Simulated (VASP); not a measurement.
# MnS: kinetic-energy density

MnS, Fm-3m (no. 225), 2 atoms in the cell. PBE; PAW potentials Mn_pv, S (PBE set).

## Input

INCAR:
```
PREC = Accurate
ENCUT = 520
EDIFF = 1E-7
ISMEAR = 0
SIGMA = 0.02
LREAL = F
LASPH = T
ALGO = Normal
NELM = 100
ISIF = 2
LWAVE = F
LCHARG = T
ISPIN = 2
MAGMOM = 4 0
LORBIT = 11
LMAXMIX = 4
LTAU = T
```

KPOINTS:
```
k-points
0
Gamma
  7 7 7
```

POSCAR:
```
MnS
1.0
    0.0000000000      2.6045000000      2.6045000000
    2.6045000000      0.0000000000      2.6045000000
    2.6045000000      2.6045000000      0.0000000000
Mn S
1 1
Direct
    0.0000000000      0.0000000000      0.0000000000
    0.5000000000      0.5000000000      0.5000000000
```

Commands:
```
cat potpaw_PBE.64/Mn_pv/POTCAR potpaw_PBE.64/S/POTCAR > POTCAR
mpirun -np 1 vasp_std > vasp.out
```

## Result

- Kinetic energy of the pseudo orbitals (eV): 204.59

VASP 6.6.1 took 22 s on 1 core (Intel Xeon Platinum 8488C (Sapphire Rapids)), a shared host.
